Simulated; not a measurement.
SiO₂ as a 1T monolayer, relaxed with r2SCAN, was run under altered settings. All numbers are computed, without spin polarisation but where a row says otherwise.

```
Si O
1.0
     2.67239    0.00000    0.00000
    -1.33620    2.31436    0.00000
     0.00000    0.00000   27.82884
Si O
1 2
Cartesian
  0.0000 0.0000 9.0000
  0.0000 1.5429 9.9027
  1.3362 0.7715 8.0973
```
The sheet repeats along a and b alone.

The base run's other keys:
```yaml
crystal:
  periodic: [true, true, false]
kpoints:
  mp_grid: { grid: [6, 6, 1] }
hamiltonian:
  xc: hse06
scf:
  occupations: { method: fixed }
  n_extra_bands: 4
```

It takes 12 iterations with 3399 plane waves at 420 eV and 7 k points, and leaves a mean stress of -0.89 N/m. The gap over this mesh is 8.909 eV. It ran on 4 threads of Intel(R) Xeon(R) 6975P-C (Granite Rapids) (shared host).

Outcomes, with energy and stress as changes against the base:
```
                                    setting    outcome  ΔF (meV/atom)  Δ mean stress (N/m)  gap on the mesh (eV)  iterations  wall time
PBE hybrid, exx coeff 0.3, omega 0.2078 1/Å  converged              –                 -0.9                 9.301          14       12 s
      PBE hybrid, exx coeff 1.0, unscreened  converged              –                -12.5                16.508          24       17 s
                         basis.ecutwfc: 500  converged           -2.2                  0.0                 8.911          14       18 s
```
A dash marks a value that wasn't obtained or can't be compared. Stress is positive in compression. The base took 11 s.

- PBE hybrid, exx coeff 0.3, omega 0.2078 1/Å. That is 30 % exact exchange, screened with ω = 0.2078 1/Å, against HSE06's 25 % screened at 0.208 1/Å. The mean stress moves by -0.9 N/m and the gap on the mesh by +0.392 eV (to 9.301). Totals of different functionals aren't comparable.
- PBE hybrid, exx coeff 1.0, unscreened. That is 100 % exact exchange, at all ranges, against HSE06's 25 % screened at 0.208 1/Å. The mean stress moves by -12.5 N/m and the gap on the mesh by +7.599 eV (to 16.508). Totals of different functionals aren't comparable.
- basis.ecutwfc: 500. 4337 plane waves in place of 3399. The free energy moves by -2.2 meV an atom, the mean stress by 0.0 N/m and the gap on the mesh by +0.001 eV (to 8.911). The base cutoff was converged to that degree.

The program warns that its thresholds are loose for a hybrid's stress.

The meshes of the hybrids are coarse, so their gaps aren't converged to the digits shown.
